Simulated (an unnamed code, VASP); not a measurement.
**One calculation of TlBr, two programs**

```xyz
2
Lattice="0.0000 3.3416 3.3416 3.3416 0.0000 3.3416 3.3416 3.3416 0.0000" Properties=species:S:1:pos:R:3 pbc="T T T"
Tl    0.0000    0.0000    0.0000
Br    3.3416    3.3416    3.3416
```

Change from the starting cell: volume scaled by 0.96, PAW files.

Alike in both runs: task electric field gradients; functional PBE; k mesh 12 × 12 × 12; occupations fermi-dirac, width 0.05 eV; no spin polarisation.

```csv
,VASP,unnamed code
version,VASP 6.6.1,unnamed code
potentials or method,"VASP PAW PBE potentials, release 64 (Tl_d, Br)","PAW with the unnamed code's default frozen-core files, scalar-relativistic"
plane-wave cutoff (eV),520,420
valence electrons in the cell,20,20
```

The unnamed code gave:

```
gap on the k mesh at the Fermi level (eV)                      : 2.17
pressure (GPa)                                                 : 0.7
Vzz of the field gradient on the site that differs most (V/Å²) : 0.0
```

Task: Estimate VASP's values.

Result: gap on the k mesh at the Fermi level (eV): 2.18; pressure (GPa): 0.7; Vzz of the field gradient on the site that differs most (V/Å²): 0.0.

The functional is the same, so the differences come from potentials, cutoffs and numerics. The unnamed code warned: «gradients_without_spin_orbit».

Caveats: spin-orbit coupling is left out, which as a rule narrows the gap of such compounds by several tenths of an eV. A k mesh can miss the band edges.

Run times:

- unnamed code: 3.9 s of wall time on 1 thread (processor not recorded), started by `dft run input.yaml --threads 1 --pin off --max-ram 2048MiB --backend cpu --events-out ev --progress --plain --runs-dir out`.

Each run was timed once on a shared host, so it is rough. A time includes anything else that the run computed. The unnamed code was a development build. These times show the scale of the cost.
